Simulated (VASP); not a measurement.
Pd:

```
Pd
1.0
     1.47855    0.85364    1.90929
    -1.47855    0.85364    1.90929
     0.00000   -1.70728    1.90929
Pd
1
Direct
  0.00000 0.00000 0.00000
```

The cell was built by a generator and needn't be a form met in nature.

| Item | Value |
| --- | --- |
| Program | VASP 6.6.1 |
| Task | relaxation of cell and atoms |
| Functional | r2SCAN |
| Potentials or basis | VASP PAW PBE potentials, release 64 (Pd) |
| Cutoff | 600 eV |
| k mesh | 9 × 9 × 9 |
| Occupations | gaussian, width 0.1 eV |
| Spin | no spin polarisation |

At the start: pressure 17.1 GPa; volume 14.46 Å³/atom.

Q: Where does the relaxation end?

A: Over 8 steps the energy falls by 240.7 meV/atom and the volume is 14.92 Å³/atom (+3.2 %); space group Fm-3m (No. 225, to 0.05 Å).

Step by step:
| step | energy change (eV) | largest force (eV/Å) | pressure (GPa) | volume (Å³) |
| --- | --- | --- | --- | --- |
| 1 | 0.0000 | 0.0000 | 17.05 | 14.46 |
| 2 | 0.0013 | 0.0000 | -18.74 | 17.84 |
| 3 | -0.1179 | 0.0000 | -6.00 | 15.98 |
| 4 | -0.2045 | 0.0000 | -4.06 | 15.41 |
| 5 | -0.2399 | 0.0000 | 1.53 | 14.82 |
| 6 | -0.2399 | 0.0000 | 1.85 | 14.79 |
| 7 | -0.2391 | 0.0000 | -2.03 | 15.10 |
| 8 | -0.2407 | 0.0000 | 0.16 | 14.92 |

Final structure:
```
Pd
1.0
     1.38107    0.79736    2.25878
    -1.38107    0.79736    2.25878
     0.00000   -1.59473    2.25878
Pd
1
Direct
  0.00000 0.00000 0.00000
```

Caveat: the PAW data sets were made with another functional, which shifts forces and pressure a little.

The r2SCAN cell relaxation behind this needed 2 min of wall time on one MPI rank of Intel Xeon 6975P-C (Granite Rapids). The command was `mpirun -np 1 vasp_std > vasp.out`. The host was shared, so the time is rough.
